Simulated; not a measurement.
The elements of this relaxed trial crystal are hidden behind letters.

```
lattice vectors (Å)
   3.1096    0.0000    0.0000
   0.0000    3.1096    0.0000
   0.0000    0.0000    3.1096
fractional positions
X 0.5000 0.5000 0.5000
Z 0.0000 0.0000 0.0000
```

Computed with DFT PBE, scalar-relativistic, plane waves, PAW. Settings of the last relaxation (2-atom cell): 420 eV, 18×18×18 k points, Gaussian smearing of 0.10 eV, no spin polarisation.

- Space group: Pm-3m (No. 221)
- Conventional cell: a = 3.110 Å
- Volume per atom: 15.03 Å³
- Density: 8.33 g/cm³
- Energy over the elements: −0.72 eV/atom
- Gap on the 18×18×18 mesh of the 2-atom cell: 0 eV (a metal)

Energies are uncorrected and count from the elements' standard states at the same level.

Q: X is a d-block element of period 4 and Z is a d-block element of period 5. Which elements are they?

A: X = Ti, Z = Rh, so the formula is TiRh, here in the caesium chloride type. Density times volume gives a mean mass of 8.33 × 15.03/1.6605 = 75.4 u per atom, and this set has 75.4 u. Ti is surrounded by 8 Rh at 2.69 Å and 6 Ti at 3.11 Å; around Rh lie 8 Ti at 2.69 Å and 6 Rh at 3.11 Å. Other sets within the hints have nearly the same mass, so mass alone doesn't settle it; this one was computed.

A structure relaxed within its symmetry needn't be a true minimum. Another cell of TiRh relaxed alike, in P4/mmm, lies 19 meV/atom lower, so this cell isn't the stable form at this level.

Wall times with 2 atoms in the input, where recorded: PBE single point (2 runs), 1.5 to 6.9 s each; PBE cell relaxation (3 runs), 8.7 s to 2.7 min each. They ran on one thread of Intel Xeon at 2.5 GHz (Skylake/Cascade Lake). Launch command: `dft run input.yaml --threads 1 --pin off --max-ram 2560MiB --backend cpu --events-out ev --progress --plain --runs-dir out`. This isn't a like-for-like benchmark. The hosts were shared, so the times are rough. The program was a development build.
